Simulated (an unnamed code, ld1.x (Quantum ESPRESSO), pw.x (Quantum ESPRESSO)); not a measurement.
## Cr: does the PAW potential hold in the solid?

Cr, PAW, made with ld1.x (Quantum ESPRESSO) 7.5 (PBEsol, scalar-relativistic). Core [Ne] 3s2, reference 3p6 3d4 4s2 4p0. Waves: 4s (bound): rcut 2.05, rcutus 2.65 bohr; 4s channel at 2.75 Ry: rcut 2.05, rcutus 2.65 bohr; 3p (bound): rcut 1.30, rcutus 1.40 bohr; 4p (bound, empty): rcut 1.30, rcutus 1.40 bohr; 3d (bound): rcut 1.30, rcutus 1.60 bohr; 3d channel at 0.55 Ry: rcut 1.30, rcutus 1.60 bohr. Local part: all-electron potential smoothed inside 2.30 bohr (lloc = -2). Core correction: a·sin(br)/r model core, default radius (core density twice the valence density). Augmentation charge: PSQ, inside the norm-conserving radii.

Crystal test: bcc Cr in pw.x 7.5, no spin, 16³ k-points, Fermi–Dirac smearing 0.01 Ry, cutoffs 100/800 Ry. The reference is all-electron LAPW (unnamed code) with the same functional, mesh and smearing; V0 and B0 come from Birch–Murnaghan fits to the pressures at five volumes. Errors are pseudo minus all-electron; Δ is the rms difference of the E(V) curves that follow from these fits, minima aligned, over ±6 % about the mean V0. Mesh and smearing are coarse, so the numbers serve the comparison and aren't converged zero-temperature values; the lattice is a test structure that the element need not adopt. Spin polarisation and strong correlation are left out, which matters for this element.

All-electron: a0 = 2.815 Å (V0 = 11.15 Å³/atom), B0 = 280.5 GPa.

Task: How far does the potential miss the all-electron equation of state?

Result: mean pressure error (GPa): +4.80; a0 (Å): 2.831; a0 error (%): +0.56; B0 error (%): -1.6; Δ (meV/atom): 11.4. The largest radius (2.65 bohr) exceeds half the bond length (2.31 bohr), so the spheres overlap, which is one possible source of error among others. This is a poor potential for the solid. Atomic configuration tests: 1 of 7 tests not solved or not reliable.

| V (Å³/atom) | P all-electron (GPa) | P pseudo (GPa) |
| --- | --- | --- |
| 10.618 | 15.28 | 20.98 |
| 10.898 | 6.82 | 11.98 |
| 11.177 | -0.61 | 4.17 |
| 11.456 | -7.12 | -2.84 |
| 11.736 | -12.84 | -8.77 |

Task: At the middle volume, how do free energy and pressure move when the wave cutoff is lowered (ecutrho held at 800 Ry)?

Result:

| cutoff (Ry) | shift of F (meV/atom) | shift of P (GPa) |
| --- | --- | --- |
| 45 | +261.1 | -6.71 |
| 60 | +52.3 | -3.71 |
| 80 | +6.8 | +0.31 |

The run at the middle volume (145 k-points, 8 iterations) took about 33 s on one core of a shared host (Neoverse-V1, 32 threads, 247 GiB, load 9).
